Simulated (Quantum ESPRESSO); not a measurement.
Runs of Quantum ESPRESSO 7.5 on BeAl5N. It takes space group P4/mmm (No. 123, tetragonal). Conventional cell: a = 3.844 Å, b = 3.844 Å, c = 6.175 Å, α = 90.00°, β = 90.00°, γ = 90.00°. Around Be (site symmetry 4/mmm) lie 8 Al at 2.26 Å. Around Al (site symmetry 4/mmm) lie 8 Al at 2.70 Å and 4 N at 2.72 Å. Al (site symmetry 2mm) has 2 Be at 2.26 Å and 1 Al at 2.38 Å as nearest neighbours. N (site symmetry 4/mmm) has 12 Al at 2.70 to 2.72 Å and 2 Be at 3.09 Å as nearest neighbours. The cell was built by a generator and needn't be a form met in nature.

| task | level | potentials or basis | cell | k mesh | cutoff (eV) | smearing | mixing beta | SCF threshold | mixing mode | ASE optimiser | other keys | mesh quality | gap on the mesh (eV) | pressure (GPa) | largest force (eV/Å) |
| --- | --- | --- | --- | --- | --- | --- | --- | --- | --- | --- | --- | --- | --- | --- | --- |
| single point | optB88-vdW | SSSP 1.3 efficiency PBE | as given | 7 × 7 × 5 | 816 | fermi-dirac 0.136 eV | 0.5 | 1.4e-09 Ry | - | - | - | not flagged | none | 14.4 | (a) |
| single point | PW91 | PseudoDojo 0.4 SR PBE stringent | as given | 7 × 7 × 5 | 1442 | methfessel-paxton 0.025 eV | 0.05 | 1.4e-09 Ry | - | - | smearing = methfessel-paxton; width = 0.025; mixing_beta = 0.05 | not flagged | none | 14.0 | (b) |
| real-space fields | PW86PBE+D3(BJ) | GBRV 1.5 LDA | as given | 9 × 9 × 6 | 612 | methfessel-paxton 0.05 eV | 0.5 | 1e-06 Ry | local-TF | - | conv_thr = 1e-06; mixing_mode = local-TF; k = 9 × 9 × 6 | not flagged | none | 9.9 | 2.42 |
| relaxation of cell and atoms | PBEsol | PseudoDojo 0.4.1 SR LDA standard | relaxed | 4 × 4 × 3 | 1197 | fermi-dirac 0.2 eV | 0.5 | 1.4e-09 Ry | - | LBFGS | - | coarse | none | 0.1 | - |

Alike in all rows: no spin polarisation.

Fill in the values left out.

(a) 2.45; (b) 2.47.

Caveats: some runs use coarse meshes; the potentials were made for another functional, which shifts forces and pressure; pairwise dispersion overbinds metals, which lowers pressure and volume (some runs).

A gap of «none» marks a metal or a gap under the smearing width.

Runs at the PBE level aren't shown here.

Cost: 4 timed runs behind this (inputs of 7 atoms) took 27 s to 4.6 min of wall time each, on one thread of AMD EPYC 9R45 (Zen 5). Among them: PW91 single point, 88 s; optB88-vdW single point, 94 s; PBEsol cell relaxation, 4.6 min. The times give a sense of scale, and aren't a controlled comparison. The hosts were shared, so the times are rough.
